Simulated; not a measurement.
The guess for Cd4TeO3 was made by a generator: species swapped into a database cell of Mn4BiSb3 (Pmm2, No. 25), with Cd on the Mn sites, O on the Sb sites and Te on the Bi sites. The dimensions are guesses.

```xyz
8
Lattice="4.0382 0.0000 0.0000 0.0000 5.4918 0.0000 0.0000 0.0000 6.9703" Properties=species:S:1:pos:R:3 pbc="T T T"
Cd    0.0000    1.4040    0.0527
Cd    2.0191    1.3910    3.4337
Cd    0.0000    4.0878    0.0527
Cd    2.0191    4.1008    3.4337
Te    2.0191    0.0000    5.8056
O     0.0000    0.0000    2.3307
O     0.0000    2.7459    4.6509
O     2.0191    2.7459    1.1509
```

All numbers below come from DFT PBE, scalar-relativistic, plane waves, PAW. Cutoff 420 eV, Gaussian smearing, Γ-centred meshes. Cell and atoms relax first on a coarse mesh, the cell is then made exact in the group found at 0.06 to 0.08 Å, and last on a converged mesh; the steps can't lower the symmetry of their start. No spin polarisation.

A guess keeps its type if space group and coordination stay and the shape of the cell changes little (axis ratios within about 15 %, angles within 6°); the volume may change.

Task: Will the relaxed cell still be of the starting type?

Result: It doesn't keep its type. The symmetry stays Pmm2 (No. 25). The volume per atom grows by 1.1 %, from 19.3 to 19.5 Å³. The shortest distance goes from 2.65 Å (Cd–O) to 2.26 Å (Cd–O). Counting neighbours within 15 % of an atom's shortest distance, the start has Cd 8, O 6, Te 6 and the end Cd 3/4, O 4/6, Te 8. In detail, at the end Cd on its first site is surrounded by 3 O at 2.26–2.32 Å, 2 Cd at 3.03–3.08 Å and 2 Te at 3.17 Å; Te is surrounded by 6 Cd at 3.08–3.17 Å and 2 Te at 3.31 Å; O on its first site is surrounded by 2 Cd at 2.32 Å and 4 Cd at 2.51 Å; 3 more sites not described.

```xyz
8
Lattice="3.3051 0.0000 0.0000 0.0000 6.1134 0.0000 0.0000 0.0000 7.7349" Properties=species:S:1:pos:R:3 pbc="T T T"
Cd    0.0000    1.5394    0.8787
Cd    1.6526    1.5288    3.7181
Cd    0.0000    4.5740    0.8787
Cd    1.6526    4.5846    3.7181
Te    1.6526    0.0000    6.3961
O     0.0000    0.0000    2.6184
O     0.0000    3.0567    3.8784
O     1.6526    3.0567    1.1182
```

The zero of energy is the elements' standard structures at the same level (O₂ as a molecule); no fitted shifts are applied.

Task: At what energy does it end?

Result: −0.63 eV/atom.

The last run used a 10×6×4 mesh (in the run's order of axes) for its 8-atom cell and Gaussian smearing of 0.10 eV. Spin–orbit coupling, which can matter for Te, is left out. The reference form of Te is held partly by dispersion forces, which this level lacks. Symmetry constrained the relaxation, so the result can be a saddle point. Another cell of the same search, in I-42m, lies 141 meV/atom lower, so this cell isn't the stable form at this level.

In counts of neighbours, a slash parts the counts of unlike sites.

Run times: 3 of the runs behind this (PBE cell relaxation; inputs of 8 atoms) took 60 s to 5.1 min of wall time each, on one thread of Intel Xeon 6975P-C (Granite Rapids). Launch command: `dft run input.yaml --threads 1 --pin off --max-ram 2560MiB --backend cpu --events-out ev --progress --plain --runs-dir out`. The hosts were shared, so the times are rough. The program was a development build.
